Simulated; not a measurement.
Trial structure of RbCrCl3, not yet relaxed:

```cif
data_structure
_symmetry_space_group_name_H-M 'Pm-3m'
_symmetry_Int_Tables_number 221
_cell_length_a 4.9717
_cell_length_b 4.9717
_cell_length_c 4.9717
_cell_angle_alpha 90.000
_cell_angle_beta 90.000
_cell_angle_gamma 90.000
_cell_volume 122.89
loop_
_atom_site_label
_atom_site_type_symbol
_atom_site_symmetry_multiplicity
_atom_site_Wyckoff_symbol
_atom_site_fract_x
_atom_site_fract_y
_atom_site_fract_z
_atom_site_occupancy
Rb1 Rb 1 b 0.50000 0.50000 0.50000 1
Cr1 Cr 1 a 0.00000 0.00000 0.00000 1
Cl1 Cl 3 d 0.50000 0.00000 0.00000 1
```

All numbers below come from DFT PBE, scalar-relativistic, plane waves, PAW. Settings: cutoff 420 eV, Γ-centred mesh 4×4×4 on the computed 5-atom cell, Gaussian smearing of 0.10 eV; collinear spin from starting moments 0.0 3.0 0.0 0.0 0.0 μB.

The zero of energy is the elements' standard structures at the same level (Cl₂ as a molecule); no fitted shifts are applied.

**Question.** Estimate its pressure, forces and energy as it stands.

**Answer.** The pressure is 1.0 GPa (it wants to expand), the largest force is 0.00 eV/Å (symmetry fixes the atoms), and the energy is −1.41 eV/atom against the elements. The shortest distance is 2.49 Å.

**Question.** How much does it gain on relaxing, and where does it end?

**Answer.** Relaxing gains under 0.1 eV/atom (the start's value is from the coarse mesh, so the gain is rough) in 4 ionic steps and ends at −1.42 eV/atom on the finer mesh. The symmetry stays Pm-3m (No. 221). The end has the cubic perovskite type. The volume per atom grows by 2.5 %, from 24.6 to 25.2 Å³. The shortest distance goes from 2.49 Å (Cr–Cl) to 2.51 Å (Cr–Cl). Conventional cell: a = 5.012 Å. Around Rb lie 12 Cl at 3.54 Å; Cr is surrounded by 6 Cl at 2.51 Å; Cl has 2 Cr at 2.51 Å, 4 Rb at 3.54 Å and 8 Cl at 3.54 Å.

The last run used collinear spin, an 8×8×8 mesh for its 5-atom cell and Gaussian smearing of 0.10 eV. No Hubbard U is applied to the open shell of Cr. The magnetic state reached may not be the lowest. The relaxation can't lower the symmetry of the start. Symmetry constrained the relaxation, so the result can be a saddle point.

Wall time of the runs with 5 atoms in the input, where recorded: PBE single point, 8.7 s; PBE cell relaxation, 80 s. They ran on one thread of Arm Neoverse V1. Launch command: `dft run input.yaml --threads 1 --pin off --max-ram 2048MiB --backend cpu --events-out ev --progress --plain --runs-dir out`. The times give a sense of scale, and aren't a controlled comparison. The hosts were shared, and the program was a development build.
